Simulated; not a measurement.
**Forms of Ta2Ru3: one energy to predict**

All numbers below come from DFT PBE, scalar-relativistic, plane waves, PAW. All cells share a 420 eV cutoff and Γ-centred k meshes spaced at most about 0.3 Å⁻¹ (about 0.25 or finer for metals, 2π included). No spin polarisation.

These are static total energies at zero pressure. Rows are sorted by volume; energies count from the lowest form computed. Coordination counts all near atoms (those within 1.25 times the shortest distance at each site; a plus sign parts nearer from farther groups; a slash parts the counts of unlike sites). The table shows 5 of 6 forms computed.

| row | form | source | atoms | coordination | V (Å³/atom) | gap on mesh (eV) | ΔE (meV/atom) |
| --- | --- | --- | --- | --- | --- | --- | --- |
| 1 | P-6m2 | invented | 10 | Ta 12, Ru 12 | 15.6 | 0 | 0 |
| 2 | P6_3/mmc | invented | 10 | Ta 12, Ru 12 | 15.7 | 0 | 55 |
| 3 | P-3m1 | invented | 10 | Ta 12/6+6, Ru 12 | 15.7 | 0 | 85 |
| 4 | I4/mmm | invented | 5 | Ta 12, Ru 12 | 15.7 | 0 | ? |
| 5 | R-3m | invented | 5 | Ta 12, Ru 12 | 15.7 | 0 | 121 |

The cell of row 4:

```yaml
crystal:
  lattice:
    - [-1.39307, 1.39307, 10.09853]
    - [1.39307, -1.39307, 10.09853]
    - [1.39307, 1.39307, -10.09853]
  atoms:
    - { symbol: Ta, position: [0.80820, 0.80820, 0.00000] }
    - { symbol: Ta, position: [0.19180, 0.19180, 0.00000] }
    - { symbol: Ru, position: [0.58855, 0.58855, 0.00000] }
    - { symbol: Ru, position: [0.00000, 0.00000, 0.00000] }
    - { symbol: Ru, position: [0.41145, 0.41145, 0.00000] }
```

Q: How far above the lowest form does the open row lie?

A: 17 meV/atom, which puts it above row 1 and below row 2. Counting all near atoms, row 4 and the lowest form (row 1) both have Ta 12, Ru 12.

An observed structure of this formula, if there is one, may be missing.

For metals, differences of a few meV/atom aren't resolved. These runs have no spin–orbit coupling, which can matter for Ta. Even the lowest of the cells shown lies +0.04 eV/atom against the elements. Cells relaxed within their symmetry can be saddle points. Some candidate types were left out of the draw beforehand, so a known form may be missing.

The forms are nearly equal in volume and mostly alike in coordination, yet their energies span 121 meV/atom, so neither packing density nor neighbour count sets the order. What remains is how the close-packed layers are stacked and how Ta and Ru are distributed over them, both of which alter the d-band. The average d filling is close to that of the hcp metals Tc and Re, but this alone doesn't explain the ranking: the tetragonal cell is an fcc-like stack and still lies only 17 meV/atom above the lowest form.

In that cell, Ta double layers alternate with Ru triple layers, so most neighbours of each Ta are Ta. This forgoes many of the Ta–Ru contacts that favour mixing between an early and a late transition metal. Ta and Ru are known to form ordered bcc-derived alloys near equal composition, and no such packing appears among the rows shown. The unfavourable energy against the elements therefore probably reflects these particular arrangements, not a general reluctance of Ta and Ru to combine.
